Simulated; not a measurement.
An input:

```yaml
crystal:
  lattice:
    - [-3.1815193229, 3.1815193229, 3.1815193229]
    - [3.1815193229, -3.1815193229, 3.1815193229]
    - [3.1815193229, 3.1815193229, -3.1815193229]
  atoms:
    - { symbol: Cs, position: [0.0, 0.0, 0.0] }
hamiltonian:
  xc: revpbe
  pseudopotentials:
    kind: paw
    paw:
      Cs: "pseudopotentials/Cs.paw"
basis:
  ecutwfc: 420
  fft_grid_basis: typed
kpoints:
  mp_grid: { grid: [12, 12, 12], shift: [0, 0, 0] }
magnetization:
  spin_polarized: false
scf:
  occupations: { method: fermi_dirac, width: 0.1 }
```

and its output:

```
Engine: dft, x86_64-unknown-linux-gnu
Pseudopotentials: kind: paw
Pseudopotential: Cs, paw, valence charge 9, recommended cutoff 420 eV (normal) 
Functional definition: revPBE
  parameter kappa = 1.245
  parameter beta = 0.06672455060314922
  exchange = pbe_x(kappa = kappa, mu = beta*pi^2/3)
  correlation = pbe_c(beta = beta)
Crystal: 1 atoms, lattice volume = 128.814 Å³
Basis set: ecut = 420 eV, 2491 PW (Γ)
Bands: 9, of which v1, the nominal top of the filled ones, is band 5 counted from 1 (4 counted from 0)
Symmetry: 48 space group operations
Space group: Im-3m (ITA 229), of the structure as read, at distance tolerance 5.1e-5 Å
k-points: 72 of 1728
Non-local potential: Cs, projectors of the file, l = 0: 3, l = 1: 2, l = 2: 2, l = 3: 2
PAW form: soft (Blöchl's): semilocal exchange-correlation on the pseudo side does not see the compensation charge
PAW frozen core: Cs, regenerated for the run's functional, and the local potential with it (the file was generated under x = pbe(κ = 0.804, μ = 0.2195149727645171), c = pbe(β = 0.06672455060314922))
PAW one-centre angular grid: Cs, 194 points (default); XC on 64 Gauss nodes
Initial density: superposition of atomic densities (neutral atoms: chi_scale 0, normalization atom), corrected by the library's trained network
Initial wavefunctions: pseudopotential atomic-orbital guess
Functional: x = revpbe(κ = 1.245, μ = 0.2195149727645171), c = pbe(β = 0.06672455060314922)
SCF iter   1: F=—  HF=-5677.670305 eV  |F-HF|=—  |Δ(HF+E_count)|=         —  Δρ=7.92e-4  dr2=5.98e-4  ethr=1.77e-3  ⟨swp⟩=6.1  Hψ=5404  notcnv=0
SCF iter   2: F=—  HF=-5677.671211 eV  |F-HF|=—  |Δ(HF+E_count)|=   9.06e-4  Δρ=4.86e-4  dr2=2.80e-4  ethr=6.65e-6  ⟨swp⟩=2.3  Hψ=1553  notcnv=0
SCF iter   3: F=—  HF=-5677.671548 eV  |F-HF|=—  |Δ(HF+E_count)|=   3.36e-4  Δρ=4.03e-5  dr2=3.28e-6  ethr=3.11e-6  ⟨swp⟩=3.0  Hψ=1050  notcnv=0
SCF iter   4: F=—  HF=-5677.671555 eV  |F-HF|=—  |Δ(HF+E_count)|=   7.11e-6  Δρ=1.46e-5  dr2=5.01e-7  ethr=3.64e-8  ⟨swp⟩=2.1  Hψ=985  notcnv=0
iter 5 did not close the SCF: its close was put off for the readings that it lacked (scf_convergence_deferred on its scf_iter line)
SCF iter   5: F=-5677.671556 eV  HF=-5677.671555 eV  |F-HF|=6.56e-8  |Δ(HF+E_count)|=   6.13e-7  Δρ=6.06e-6  dr2=9.89e-8  ethr=5.56e-9  ⟨swp⟩=2.1  Hψ=945  notcnv=0
SCF iter   6: F=-5677.671556 eV  HF=-5677.671556 eV  |F-HF|=3.56e-9  |Δ(HF+E_count)|=   8.19e-8  Δρ=1.31e-6  dr2=6.36e-9  ethr=1.10e-9  ⟨swp⟩=1.1  Hψ=1862  notcnv=0
SCF 1 converged in 6 iterations: F = -5677.671556 eV  dr2 = 6.36e-9
SCF converged after 6 iterations
Free energy (F): -5677.671556 eV
Harris-Foulkes:  -5677.671556 eV  (|F-HF|=3.56e-9)
Internal energy: -5677.629894 eV  (E = F + TS)
E sigma→0 (E₀):  -5677.650725 eV
Entropy (-TS):   -0.041661 eV (-41.661 meV/atom)
Fermi energy:    1.876106 eV
--- Per-component energies (eV) ---
  E_band       = -96.223882
  E_kinetic    = 140.762336
  E_local      = -414.517799  (includes V_loc(G=0)·N_el)
  E_nonlocal   = 29.784634
  E_hartree    = 146.278965
  E_xc         = -173.255988
  E_vxc        = -124.456712  (∫ρ·V_xc dr)
  E_paw        = -5073.101918  (= ΣΔE_a)
  E_vpaw       = -20.353045  (= ΣTr[D̂ρ^β])
  E_aug_tail   = -0.000001  (compensation charges beyond the density's cutoff)
  E_ewald      = -333.543267
  E_core_change = -0.036857  (= ΣΔE_core)
  E_smearing   = -0.041661  (= −TS)
  E_closure    = 0.000000  (closes the sum)
  Σ components = -5677.671556   (vs F -5677.671556, Δ=0.00e0)
```

Cost: a run of the calculation behind this needed 1.3 s (wall time) on 4 threads (processor not recorded). The program was a development build.
